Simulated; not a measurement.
A crystal relaxed with r2SCAN+rVV10 has space group R-3m:H (No. 166) and a = 4.044 Å, c = 29.928 Å.

```tsv
atom	site	x	y	z
Xx	6c	0.6667	0.3333	0.9385
Te	6c	0.0000	0.0000	0.7815
Te	3a	0.0000	0.0000	0.0000
```

r2SCAN gives an indirect gap of 0.31 eV, from k = (0.312, 0.432, 0.432) to k = (0.318, 0.417, 0.417); the least direct gap is 0.34 eV at k = (0.318, 0.417, 0.417). The HSE06 gap is indirect, 0.51 eV (k = (0.312, 0.432, 0.432) to k = (0.318, 0.417, 0.417)), below the direct gap of 0.54 eV at k = (0.318, 0.417, 0.417). With PBE0 the valence top lies at k = (0.312, 0.432, 0.432) and the conduction bottom at k = (0.318, 0.417, 0.417), 0.84 eV higher; the smallest vertical gap, at k = (0.318, 0.417, 0.417), is 0.89 eV. Meshes: r2SCAN 8×8×8, HSE06 4×4×4, PBE0 4×4×4.

Q: Which element is Xx?
A. Bi
B. N
C. As
D. Sb

A: C. Xx is As: As2Te3 on the sites of the tetradymite structure (relaxed group R-3m). As is surrounded by 6 Te at 2.83–2.97 Å; Te is surrounded by 3 As at 2.83 Å; Te is surrounded by 6 As at 2.97 Å.

Note: simulated data, non-magnetic, for a generated structure that need not be the stable one.

No spin-orbit coupling is included; it can move band edges with weight on the heavy atoms by tenths of an eV.

Where an edge lies off the special points, it is a point of the mesh or the k point where a search put PBE's edge or least direct gap, reused for the other functionals, whose own edges may lie a little apart.

Coordinates of k points refer to the reciprocal vectors of the primitive cell of the runs.

Cost: 6 timed runs behind this (inputs of 5 atoms) needed 12 s to 2.1 min of wall time each (median 49 s), on 2 threads of AMD EPYC 7R13 (Zen 3), plus one NVIDIA H100 GPU for 2 of the runs. For example: PBE band structure, 12 s on 2 threads; r2SCAN+rVV10 relaxation, 2.1 min on 2 threads. The times give a sense of scale, and aren't a controlled comparison. The hosts were shared, so the times are rough. The program was a development build.
